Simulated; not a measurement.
# SnP: the cost of one run

Program: an electronic-structure code. Level of theory: DFT LDA, scalar-relativistic, plane waves, PAW. These are calculated values, not measurements.

**1. Starting point**

It takes space group Fm-3m (No. 225, cubic). The conventional cell has a = 5.559 Å, b = 5.559 Å, c = 5.559 Å, α = 90.00°, β = 90.00°, γ = 90.00°. Sn (site symmetry m-3m) is surrounded by 6 P at 2.78 Å. Around P (site symmetry m-3m) lie 6 Sn at 2.78 Å.

As a file:

```
CELL_PARAMETERS angstrom
0.00000 2.77934 2.77934
2.77934 0.00000 2.77934
2.77934 2.77934 0.00000
ATOMIC_POSITIONS crystal
Sn 0.50000 0.50000 0.50000
P 0.00000 0.00000 0.00000
```

The structure comes from the Materials Project (structure only).

(A quick probe on a coarse mesh, which set the mesh and smearing, is not shown.)

**3. The relaxation**

Contents of input.yaml:

```yaml
crystal:
  lattice:
    - [0.0, 2.7793363473, 2.7793363473]
    - [2.7793363473, 0.0, 2.7793363473]
    - [2.7793363473, 2.7793363473, 0.0]
  atoms:
    - { symbol: Sn, position: [0.5, 0.5, 0.5] }
    - { symbol: P, position: [0.0, 0.0, 0.0] }
basis:
  ecutwfc: 420
kpoints:
  mp_grid: { grid: [14, 14, 14] }
hamiltonian:
  xc: lda
scf:
  occupations: { method: gaussian, width: 0.1 }
output:
  forces: true
  stress: true
  eigenvalues: true
relax:
  adjacent_minimum: "off"
  f_tol: 0.005
  max_steps: 80
  cell: { stress_tol: 0.05 }
```

Launch:

```bash
$ dft run input.yaml --threads 1 --pin off --max-ram 2560MiB --backend cpu --events-out ev --progress --plain --runs-dir out
```

What time and memory should one allow on 1 thread of an Arm CPU, shared host?

About 22 s, with a peak of 0.35 GiB.
